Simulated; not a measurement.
**Two states of ZnFe$_{2}$B$_{2}$**

```xyz
5
Lattice="-0.0023 3.3115 0.0126 3.3317 -0.0023 0.0046 1.6585 1.6378 -4.4251" Properties=species:S:1:pos:R:3 pbc="T T T"
Fe    1.7163    3.3157   -2.3095
Zn    3.3194    1.6492   -2.2447
Fe    0.0163    3.2711   -0.0160
B     1.6075    1.7241   -1.1169
B     3.3864    3.2363   -3.2759
```

Single point with PBE, with U_eff = 1.79 eV on Fe d (all-electron-ortho-atomic projectors). Cutoff 420 eV, PAW datasets, 6×6×4 (shifted by 0, 0.5, 0.5 steps) k mesh, fermi-dirac filling (width 0.1 eV).

State A: no moments (no spin polarisation). State B: Fe1 down, Fe3 up (collinear spin).

Problem. Compare the two self-consistent states.

Solution. State B is lower by 234.2 meV an atom at zero smearing; in free energy at this smearing B lies -224.0 meV an atom from A.

| state | free energy (meV/atom) | largest moment in a small sphere (μB) | net moment (μB/cell) | gap on mesh (eV) | pressure (GPa) | largest force (eV/Å) |
| --- | --- | --- | --- | --- | --- | --- |
| A | 224.0 | 0.00 | 0.00 | metal | 4.9 | 4.64 |
| B | 0.0 | 2.92 | 1.95 | metal | 15.4 | 4.61 |

Origin: a cell with a point defect, so it need not be a known compound. Caveats: the k mesh is coarse if the cell is a metal; atoms or cell far from equilibrium.

Run times: of two timed runs behind this (inputs of 5 atoms), the shorter took 18 s of wall time and the longer 1.9 min, on one thread (processor not recorded). The program was a development build.
